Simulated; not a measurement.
Computed with DFT PBE, scalar-relativistic, plane waves, PAW. Settings: cutoff 420 eV, Γ-centred meshes spaced at most about 0.3 Å⁻¹, and about 0.25 Å⁻¹ or finer for metals (2π included), Gaussian smearing. No spin polarisation.

These are static total energies at zero pressure.

Compare these two cells of MgTe₂, each relaxed at this level.

A.

```
CELL_PARAMETERS angstrom
7.10887 0.00000 0.00000
0.00000 7.10887 0.00000
0.00000 0.00000 7.10887
ATOMIC_POSITIONS crystal
Mg 0.00000 0.00000 0.00000
Mg 0.50000 0.00000 0.50000
Mg 0.00000 0.50000 0.50000
Mg 0.50000 0.50000 0.00000
Te 0.38672 0.38672 0.38672
Te 0.11328 0.61328 0.88672
Te 0.61328 0.88672 0.11328
Te 0.88672 0.11328 0.61328
Te 0.61328 0.61328 0.61328
Te 0.88672 0.38672 0.11328
Te 0.38672 0.11328 0.88672
Te 0.11328 0.88672 0.38672
```

B.

```
CELL_PARAMETERS angstrom
4.18223 0.00000 0.00000
0.00000 4.18223 0.00000
0.00000 0.00000 12.43319
ATOMIC_POSITIONS crystal
Mg 0.00000 0.50000 0.59027
Mg 0.50000 0.00000 0.40973
Te 0.00000 0.50000 0.36152
Te 0.50000 0.00000 0.63848
Te 0.00000 0.00000 0.00000
Te 0.50000 0.50000 0.00000
```

Task: Which form is favoured at zero pressure, and by what margin per atom?

Result: A is lower, by 148 meV/atom. A has the pyrite type, space group Pa-3 (No. 205), 29.9 Å³/atom and a gap of 1.13 eV on its mesh; B has space group P4/nmm (No. 129), 36.2 Å³/atom and no gap. Counting Te atoms around Mg (those within 1.25 times the shortest such distance or 1.15 times the sum of covalent radii), A has Mg 6 and B has Mg 5. A holds Te–Te pairs (shortest 2.79 Å); B holds Te–Te nets (shortest 2.96 Å). Origin: A, reached from a cell as deposited in COD, among other starts; B, invented.

No dispersion correction is applied, so the spacing and binding between layers, chains or molecules are poorly described (P4/nmm), and this can change margins and order among such cells. Spin–orbit coupling, which can matter for Te, is left out. Kohn–Sham gaps at this level usually fall short of measured ones. The missing spin–orbit coupling can work the other way here. Cells relaxed within their symmetry can be saddle points.
